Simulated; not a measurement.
KLiI₂ as one 4-atom ordering (R-3m) on the rocksalt lattice, relaxed with r2SCAN: 8 runs, each a construction of maximally localised Wannier functions. Space group R-3m (No. 166), trigonal; conventional cell a = 4.572 Å, c = 23.418 Å, 35.33 Å³ an atom. Li has 6 I at 3.11 Å; K has 6 I at 3.47 Å; I has 3 Li at 3.11 Å and 3 K at 3.47 Å. The calculation is spin-unpolarised, and the structure need not be a phase that has been made.

```
CELL_PARAMETERS angstrom
2.28624 1.31996 7.80591
-2.28624 1.31996 7.80591
0.00000 -2.63992 7.80591
ATOMIC_POSITIONS crystal
Li 0.00000 0.00000 0.00000
K 0.50000 0.50000 0.50000
I 0.26308 0.26308 0.26308
I 0.73692 0.73692 0.73692
```

Windows count from the top of the filled bands; a dash means that no such window was set (without an outer window there is no disentanglement). Rows marked drawn have settings drawn at random (some not listed).

```json
{"functional": "PBE", "SCF mesh": "6×6×6", "trial orbitals": "I s, I p", "functions": "8", "mesh": "4×4×4", "window (eV)": "–", "frozen (eV)": "–", "settings": "chosen", "Ω total (Å²)": "14.19", "Ω invariant (Å²)": "11.89", "largest spread (Å²)": "1.84", "least projectability": "0.92", "interpolation miss of the model's filled bands (eV, to the nearest computed level)": "0.027"}
{"functional": "PBE", "SCF mesh": "6×6×6", "trial orbitals": "I s, I p", "functions": "8", "mesh": "6×6×6", "window (eV)": "–", "frozen (eV)": "–", "settings": "chosen", "Ω total (Å²)": "14.69", "Ω invariant (Å²)": "12.36", "largest spread (Å²)": "1.90", "least projectability": "0.92", "interpolation miss of the model's filled bands (eV, to the nearest computed level)": "0.006"}
{"functional": "PBE", "SCF mesh": "6×6×6", "trial orbitals": "I p", "functions": "6", "mesh": "4×4×4", "window (eV)": "–", "frozen (eV)": "–", "settings": "chosen", "Ω total (Å²)": "13.58", "Ω invariant (Å²)": "13.50", "largest spread (Å²)": "2.33", "least projectability": "0.96", "interpolation miss of the model's filled bands (eV, to the nearest computed level)": "0.031"}
{"functional": "r2SCAN", "SCF mesh": "6×6×6", "trial orbitals": "I s, I p", "functions": "8", "mesh": "4×4×4", "window (eV)": "–", "frozen (eV)": "–", "settings": "chosen", "Ω total (Å²)": "13.94", "Ω invariant (Å²)": "11.60", "largest spread (Å²)": "1.80", "least projectability": "0.92", "interpolation miss of the model's filled bands (eV, to the nearest computed level)": "0.025"}
{"functional": "r2SCAN", "SCF mesh": "6×6×6", "trial orbitals": "I p", "functions": "6", "mesh": "4×4×4", "window (eV)": "–", "frozen (eV)": "–", "settings": "chosen", "Ω total (Å²)": "13.30", "Ω invariant (Å²)": "13.23", "largest spread (Å²)": "2.28", "least projectability": "0.96", "interpolation miss of the model's filled bands (eV, to the nearest computed level)": "0.028"}
{"functional": "HSE06", "SCF mesh": "4×4×4", "trial orbitals": "I s, I p", "functions": "8", "mesh": "4×4×4", "window (eV)": "–", "frozen (eV)": "–", "settings": "chosen", "Ω total (Å²)": "13.93", "Ω invariant (Å²)": "11.60", "largest spread (Å²)": "1.80", "least projectability": "0.92", "interpolation miss of the model's filled bands (eV, to the nearest computed level)": "–"}
{"functional": "HSE06", "SCF mesh": "4×4×4", "trial orbitals": "I p", "functions": "6", "mesh": "4×4×4", "window (eV)": "–", "frozen (eV)": "–", "settings": "chosen", "Ω total (Å²)": "13.29", "Ω invariant (Å²)": "13.22", "largest spread (Å²)": "2.28", "least projectability": "0.96", "interpolation miss of the model's filled bands (eV, to the nearest computed level)": "–"}
{"functional": "PBE", "SCF mesh": "6×6×6", "trial orbitals": "I s, I p (loose tolerance)", "functions": "8", "mesh": "4×4×4", "window (eV)": "–", "frozen (eV)": "–", "settings": "drawn", "Ω total (Å²)": "14.19", "Ω invariant (Å²)": "11.89", "largest spread (Å²)": "1.84", "least projectability": "0.92", "interpolation miss of the model's filled bands (eV, to the nearest computed level)": "0.028"}
```

For I s, I p with PBE the spread goes 14.19 Å² (4×4×4), 14.69 Å² (6×6×6): finite differences on a coarse mesh understate it.

No spin-orbit coupling is included; it can move band edges with weight on the heavy atoms by tenths of an eV.

Run times: 8 timed runs behind this (inputs of 4 atoms) needed 5.5 s to 3.7 min of wall time each (median 9 s), on 4 threads of Arm Neoverse V1. Launch command: `dft run input.yaml --threads 4 --pin off --max-ram 3686MiB --backend cpu --events-out ev --progress --plain --runs-dir out`. The hosts were shared, and the program was a development build.
